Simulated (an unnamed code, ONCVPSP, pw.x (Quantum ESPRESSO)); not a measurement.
## pw.x on bcc Hf: one setting changed

Potential: optimised norm-conserving Vanderbilt (ONCV), ONCVPSP 4.0.1.1 (patched build), PBE; core [Kr] 4d10 4f14, reference 5s2 5p6 5d2 6s2; waves: 5s+6s: rc 1.75 bohr, ncon 4, nbas 9, qcut 9.1 1/bohr, 3 projectors, debl 2.2 Ha; 5p: rc 2.15 bohr, ncon 5, nbas 9, qcut 8.3 1/bohr, 1 projector; 5d: rc 3.00 bohr, ncon 3, nbas 8, qcut 4.2 1/bohr, 2 projectors, debl 2.8 Ha; local part: polynomial inside 1.30 bohr (lpopt 5, dvloc0 2 Ha); core correction: polynomial model core, fcfact 0.65.

The reference run (k-mesh 13³, cutoffs 65/260 Ry, Fermi–Dirac 0.01 Ry, mixing_beta 0.4, conv_thr 1e-9, no spin) gives -0.57 GPa at 22.374 Å³/atom, where all-electron LAPW gives 0.21 GPa. This run, with its own iteration cap, changes k-mesh points per axis to 1, a wrong or extreme entry chosen on purpose.

```
&control
  calculation='scf', prefix='x', pseudo_dir='./', outdir='./tmp', tstress=.true., disk_io='none'
/
&system
  ibrav=0, nat=1, ntyp=1, ecutwfc=65, ecutrho=260, nbnd=14,
  occupations='smearing', smearing='fd', degauss=0.01
/
&electrons
  conv_thr=1e-09, mixing_beta=0.4, electron_maxstep=70
/
ATOMIC_SPECIES
Hf 1.0 Hf.UPF
CELL_PARAMETERS angstrom
  -1.77512067 1.77512067 1.77512067
  1.77512067 -1.77512067 1.77512067
  1.77512067 1.77512067 -1.77512067
ATOMIC_POSITIONS crystal
Hf 0.0000 0.0000 0.0000
K_POINTS automatic
1 1 1 0 0 0
```

```bash
pw.x < Hf.scf.in > Hf.scf.out
```

**Question.** How does the run end?

**Answer.** It converges in 7 iterations; the free energy moves by -1.97 eV/atom and the pressure by +47.60 GPa. The result is not a property of the crystal.

```
Message from routine setup:
     using ibrav=0 with symmetry is DISCOURAGED, use correct ibrav instead
     lattice parameter (alat)  =       5.8102  a.u.
     unit-cell volume          =     150.9872 (a.u.)^3
     number of electrons       =        12.00
     number of Kohn-Sham states=           14
     kinetic-energy cutoff     =      65.0000  Ry
     charge density cutoff     =     260.0000  Ry
     scf convergence threshold =      1.0E-09
     Exchange-correlation= PBE
     number of k points=     1  Fermi-Dirac smearing, width (Ry)=  0.0100
     iteration #  1     ecut=    65.00 Ry     beta= 0.40
     total energy              =    -129.85181955 Ry
     estimated scf accuracy    <       0.02497143 Ry
     iteration #  2     ecut=    65.00 Ry     beta= 0.40
     total energy              =    -129.85255074 Ry
     estimated scf accuracy    <       0.00854704 Ry
     iteration #  3     ecut=    65.00 Ry     beta= 0.40
     total energy              =    -129.85274623 Ry
     estimated scf accuracy    <       0.00009595 Ry
     iteration #  4     ecut=    65.00 Ry     beta= 0.40
     total energy              =    -129.85275857 Ry
     estimated scf accuracy    <       0.00000113 Ry
     iteration #  5     ecut=    65.00 Ry     beta= 0.40
     total energy              =    -129.85275889 Ry
     estimated scf accuracy    <       0.00000016 Ry
     iteration #  6     ecut=    65.00 Ry     beta= 0.40
     total energy              =    -129.85275891 Ry
     estimated scf accuracy    <          2.7E-09 Ry
     iteration #  7     ecut=    65.00 Ry     beta= 0.40
     the Fermi energy is    16.2943 ev
!    total energy              =    -129.85275891 Ry
     estimated scf accuracy    <          9.8E-11 Ry
     smearing contrib. (-TS)   =      -0.03819085 Ry
     The total energy is F=E-TS. E is the sum of the following terms:
     one-electron contribution =     -19.53657308 Ry
     hartree contribution      =      14.63780533 Ry
     xc contribution           =     -46.80417690 Ry
     ewald contribution        =     -78.11162341 Ry
     convergence has been achieved in   7 iterations
          total   stress  (Ry/bohr**3)                   (kbar)     P=      470.33
     Message from routine punch:
     Nothing written, as per user request (disk_io='none')
```

The run took about 0.9 s on one core of a shared host (Neoverse-N1, 64 threads, 124 GiB, load 59).

Quantum ESPRESSO was version 7.5.
